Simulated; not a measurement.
Equation of state of ytterbium, fcc

These are results of DFT, PBEsol, plane waves (420 eV) with PAW, scalar-relativistic, not measurements. (PAW data from PBE, frozen cores regenerated.)

The cell is scaled uniformly from the relaxed one, with fractional coordinates and shape fixed. Energies are extrapolated to zero smearing, pressures are those at the given smearing. Magnetic state: spin not included.

| V (Å³/atom) | E − E₀ (meV/atom) | P (GPa) |
| --- | --- | --- |
| 28.683 | 34.6 | 3.28 |
| 29.986 | 14.0 | 1.97 |
| 31.290 | 3.0 | 0.88 |
| 32.594 | 0.0 | -0.01 |
| 33.898 | 3.8 | -0.76 |
| 35.201 | 13.1 | -1.38 |
| 36.505 | 27.1 | -1.90 |

Fit a third-order Birch-Murnaghan equation.

V₀ = 32.48 Å³/atom, B₀ = 21 GPa, B₀′ = 3.5.

Timing: 7 timed runs behind this (PBEsol equation of state) took 1.6 to 1.9 s of wall time each (median 1.8 s), on 4 threads (processor not recorded). The program was a development build.
